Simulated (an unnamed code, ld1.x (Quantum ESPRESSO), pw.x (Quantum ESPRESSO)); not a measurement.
## From atom to crystal: PAW potential for C (Z = 6)

* Element: carbon (C)
* Generator: ld1.x (Quantum ESPRESSO) 7.5
* Type: PAW
* Functional: LDA (PW92)
* Relativity: scalar-relativistic
* Frozen core: [He]
* Valence charge: 4
* Reference configuration: 2s2 2p1.5 (charge +0.5)
* Partial waves: 2s (bound): rcut 0.85, rcutus 1.00 bohr; 2s channel at 0.05 Ry: rcut 0.85, rcutus 1.00 bohr; 2p (bound): rcut 1.75, rcutus 2.20 bohr; 2p channel at 0.3 Ry: rcut 1.75, rcutus 2.20 bohr; 3d channel at 0.5 Ry: rcut 1.40, rcutus 1.90 bohr; 3d channel at 1 Ry: rcut 1.40, rcutus 1.90 bohr
* Local potential: all-electron potential smoothed inside 1.80 bohr (lloc = -1)
* Core correction: Bessel-smoothed model core, default radius (core density twice the valence density)
* Augmentation charge: BG, radius 0.80 bohr

Crystal test: bcc C in pw.x 7.5, no spin, 18³ k-points, Fermi–Dirac smearing 0.01 Ry, cutoffs 50/400 Ry. The reference is all-electron LAPW (unnamed code) with the same functional, mesh and smearing; V0 and B0 come from Birch–Murnaghan fits to the pressures at five volumes. Errors are pseudo minus all-electron; Δ is the rms difference of the E(V) curves that follow from these fits, minima aligned, over ±6 % about the mean V0. Mesh and smearing are coarse, so the numbers serve the comparison and aren't converged zero-temperature values; the lattice is a test structure that the element need not adopt.

```csv
V (Å³/atom),P all-electron (GPa),P pseudo (GPa)
5.884,18.18,229909.28
6.039,10.98,194221.31
6.194,4.60,163036.74
6.349,-1.05,157001.02
6.504,-6.05,172315.11
```

All-electron: a0 = 2.329 Å (V0 = 6.32 Å³/atom), B0 = 221.9 GPa.

Pseudopotential: converged, but broken (pressure over 100 GPa off). The pressure does not cross zero within the volumes sampled, so no fit is given. The largest radius (2.20 bohr) exceeds half the bond length (1.89 bohr), so the spheres overlap, which is one possible source of error among others. The pseudo pressure rises with volume over part of the range, a mechanical instability. Atomic configuration tests: test run stopped at test 3 of 9 (negative rho). A pressure error of this size marks a broken potential; the numbers have no physical meaning.

Q: At the middle volume, how do free energy and pressure move when the wave cutoff is lowered (ecutrho held at 400 Ry)?

A:

```tsv
cutoff (Ry)	shift of F (meV/atom)	shift of P (GPa)
22	+16394454.6	-1294372.54
30	+6291816.8	+179121.00
40	+4105120.3	-103926.27
```

Input at the middle volume:

```
&control
  calculation='scf', prefix='x', pseudo_dir='./', outdir='./tmp', tstress=.true., disk_io='none'
/
&system
  ibrav=0, nat=1, ntyp=1, ecutwfc=50, ecutrho=400, nbnd=9,
  occupations='smearing', smearing='fd', degauss=0.01
/
&electrons
  conv_thr=1e-09, mixing_beta=0.4, electron_maxstep=70
/
ATOMIC_SPECIES
C 1.0 C.UPF
CELL_PARAMETERS angstrom
  -1.15692109 1.15692109 1.15692109
  1.15692109 -1.15692109 1.15692109
  1.15692109 1.15692109 -1.15692109
ATOMIC_POSITIONS crystal
C 0.0000 0.0000 0.0000
K_POINTS automatic
18 18 18 0 0 0
```

```bash
pw.x < C.scf.in > C.scf.out
```

Lines of the output:

```
Message from routine setup:
     using ibrav=0 with symmetry is DISCOURAGED, use correct ibrav instead
     lattice parameter (alat)  =       3.7867  a.u.
     unit-cell volume          =      41.7992 (a.u.)^3
     number of electrons       =         4.00
     number of Kohn-Sham states=            9
     kinetic-energy cutoff     =      50.0000  Ry
     charge density cutoff     =     400.0000  Ry
     scf convergence threshold =      1.0E-09
     Exchange-correlation= SLA  PW   NOGX NOGC
     number of k points=   195  Fermi-Dirac smearing, width (Ry)=  0.0100
     negative rho (up, down):  7.458E-03 0.000E+00
     iteration #  1     ecut=    50.00 Ry     beta= 0.40
     negative rho (up, down):  5.009E+01 0.000E+00
     total energy              =   -3822.70927645 Ry
     estimated scf accuracy    <      60.05835314 Ry
     iteration #  2     ecut=    50.00 Ry     beta= 0.40
     c_bands:  1 eigenvalues not converged
     c_bands:  3 eigenvalues not converged
     c_bands:  1 eigenvalues not converged
     c_bands:  2 eigenvalues not converged
     c_bands:  3 eigenvalues not converged
     c_bands:  3 eigenvalues not converged
     c_bands:  3 eigenvalues not converged
     c_bands:  1 eigenvalues not converged
     [... 107 repeated lines left out ...]
     negative rho (up, down):  8.682E+01 0.000E+00
     total energy              =   -6814.41073274 Ry
     estimated scf accuracy    <      28.35158380 Ry
     iteration #  3     ecut=    50.00 Ry     beta= 0.40
     negative rho (up, down):  1.072E+02 0.000E+00
     total energy              =   -6985.96248791 Ry
     estimated scf accuracy    <       2.11359185 Ry
     iteration #  4     ecut=    50.00 Ry     beta= 0.40
     negative rho (up, down):  1.200E+02 0.000E+00
     total energy              =   -6969.41899722 Ry
     estimated scf accuracy    <       0.00001329 Ry
     iteration #  5     ecut=    50.00 Ry     beta= 0.40
     [... 195 repeated lines left out ...]
     negative rho (up, down):  1.278E+02 0.000E+00
     total energy              =   -6963.29586869 Ry
     estimated scf accuracy    <       0.00000350 Ry
     iteration #  6     ecut=    50.00 Ry     beta= 0.40
     [... 195 repeated lines left out ...]
     negative rho (up, down):  1.325E+02 0.000E+00
     total energy              =   -6961.10667126 Ry
     estimated scf accuracy    <          6.0E-09 Ry
     iteration #  7     ecut=    50.00 Ry     beta= 0.40
     [... 195 repeated lines left out ...]
     negative rho (up, down):  1.353E+02 0.000E+00
     total energy              =   -6960.32741159 Ry
     estimated scf accuracy    <       0.00000002 Ry
     iteration #  8     ecut=    50.00 Ry     beta= 0.40
     [... 195 repeated lines left out ...]
     negative rho (up, down):  1.370E+02 0.000E+00
     total energy              =   -6960.04879153 Ry
     estimated scf accuracy    <       0.00000002 Ry
     iteration #  9     ecut=    50.00 Ry     beta= 0.40
     [... 195 repeated lines left out ...]
     negative rho (up, down):  1.380E+02 0.000E+00
     total energy              =   -6959.94818900 Ry
     estimated scf accuracy    <       0.00000003 Ry
     iteration # 10     ecut=    50.00 Ry     beta= 0.40
     [... 195 repeated lines left out ...]
     negative rho (up, down):  1.395E+02 0.000E+00
     the Fermi energy is ********** ev
!    total energy              =   -6959.89149927 Ry
     estimated scf accuracy    <          1.2E-11 Ry
     smearing contrib. (-TS)   =      -0.00016301 Ry
     The total energy is F=E-TS. E is the sum of the following terms:
     one-electron contribution =      51.06169219 Ry
     hartree contribution      =     571.90264384 Ry
     xc contribution           =     -31.73727493 Ry
     ewald contribution        =     -13.31672090 Ry
     one-center paw contrib.   =   -7537.80167647 Ry
     convergence has been achieved in  10 iterations
     negative rho (up, down):  1.395E+02 0.000E+00
          total   stress  (Ry/bohr**3)                   (kbar)     P=  1630367.43
     Message from routine punch:
     Nothing written, as per user request (disk_io='none')
```

The run at the middle volume (195 k-points, 10 iterations) took about 24 s on one core of a shared host (Neoverse-V2, 96 threads, 742 GiB, load 86).
